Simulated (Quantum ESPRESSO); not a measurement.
Runs of Quantum ESPRESSO 7.5 on TePd. Symmetry: F-43m, No. 216, cubic system. Conventional cell: a = 6.621 Å, b = 6.621 Å, c = 6.621 Å, α = 90.00°, β = 90.00°, γ = 90.00°. Around Pd (site symmetry -43m) lie 4 Te at 2.87 Å. Around Te (site symmetry -43m) lie 4 Pd at 2.87 Å. Measurements of this composition are mostly on another form, of space group No. 194.

| U | gap on the mesh (eV) | pressure (GPa) | moment (μB) |
| --- | --- | --- | --- |
| Pd d U = 3 eV | none | (c) | (b) |
| Pd d U = 5 eV | none | -11.8 | 0.08 |
| Pd d U = 2 eV | none | (a) | 0.03 |
| Pd d U = 4 eV | none | -11.9 | 0.06 |
| Pd d U = 1 eV | none | -12.3 | 0.00 |

Alike in all rows: task single point; level LDA+U; potentials or basis GBRV 1.5 LDA; spin collinear, ferromagnetic start; cell as given; k mesh 5 × 5 × 5; cutoff (eV) 612; smearing gaussian 0.05 eV.

Estimate the missing entries.

(a) -12.1; (b) 0.04; (c) -12.0.

Caveats: the U is typed as a test and isn't derived for this compound.

A k mesh can miss the band edges, and the runs leave out spin-orbit coupling on Pd, Te.

A gap of «none» marks a metal or a gap under the smearing width.

Run times: 5 timed runs behind this (LDA+U single point; inputs of 2 atoms) needed 18 to 20 s of wall time each (median 20 s), on 2 MPI ranks of Arm Neoverse V1. Launch command: `OMP_NUM_THREADS=1 mpirun -n 2 pw.x -nk 2 -in pw.in > pw.out`. The hosts were shared, so the times are rough.
